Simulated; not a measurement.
Mo3Se4 at a changed volume: Electric field gradients

The cell is an entry of the Crystallography Open Database (COD), relaxed with PBE at fixed cell and then changed (volume scaled by 0.98, ions relaxed).

```
Mo Se
1.0
     4.74047    2.73691    3.71159
    -4.74047    2.73691    3.71159
     0.00000   -5.47382    3.71159
Mo Se
6 8
Cartesian
  -0.9146 -1.2475 4.3829
  1.5377 -0.1683 4.3829
  -0.6231 1.4158 4.3829
  0.9146 1.2475 6.7518
  -1.5377 0.1683 6.7518
  0.6231 -1.4158 6.7518
  1.1856 -2.7253 4.6575
  1.7673 2.3894 4.6575
  -2.9530 0.3359 4.6575
  -1.1856 2.7253 6.4773
  -1.7673 -2.3894 6.4773
  2.9530 -0.3359 6.4773
  0.0000 0.0000 2.3582
  0.0000 0.0000 8.7765
```

Atoms are numbered from 1 in the order listed; like atoms form one site, named after its first atom.

The numbers come from a DFT calculation (PBE, plane waves and PAW, scalar-relativistic, 420 eV cutoff, Γ-centred 6×6×6 k-points, Fermi–Dirac smearing 0.05 eV).

Conventions: |V_zz| ≥ |V_yy| ≥ |V_xx|, η = (V_xx − V_yy)/V_zz, C_Q = eQV_zz/h.

⁹⁵Mo: I = 5/2, Q = -22.00 mb. Nuclear quadrupole moments: year-2017 set (Pyykkö).

Task: What field gradients does the calculation give at each kind of site?

Result: 

```tsv
site	atoms (order as listed)	first shell	V_zz (10²¹ V/m²)	η	C_Q (MHz)
Mo	1, 2, 3, 4, 5, 6	5 Se at 2.53–2.60 Å; also 4 Mo at 2.68–2.83 Å	3.78	0.62	-2.01
Se7	7, 8, 9, 10, 11, 12	4 Mo at 2.53–2.60 Å	-8.90	0.74	–
Se13	13, 14	3 Mo at 2.55 Å	-3.00	0.00	–
```

An axis of threefold or higher order runs through Se13, so V_zz lies along it and η is zero.

Se has no stable isotope with a ground-state quadrupole moment in the table, so no C_Q is given.

The run finds no gap above 0.1 eV (a metal, or nearly one), so the gradients can move by 10 % or more with the k-mesh. Without spin–orbit coupling (the program notes it for Mo) the gradients can shift by some per cent, and by up to a factor of two, as the program warns.

Timing: the run behind this (14 atoms in its input) took 70 s on 4 threads of Intel Xeon Platinum 8259CL (Skylake/Cascade Lake), with a peak memory of 1.9 GiB. Command: `dft run input.yaml --threads 4 --pin off --max-ram 8192MiB --backend cpu --events-out ev --progress --plain --runs-dir out`. The host was shared with other jobs. The program was a development build.
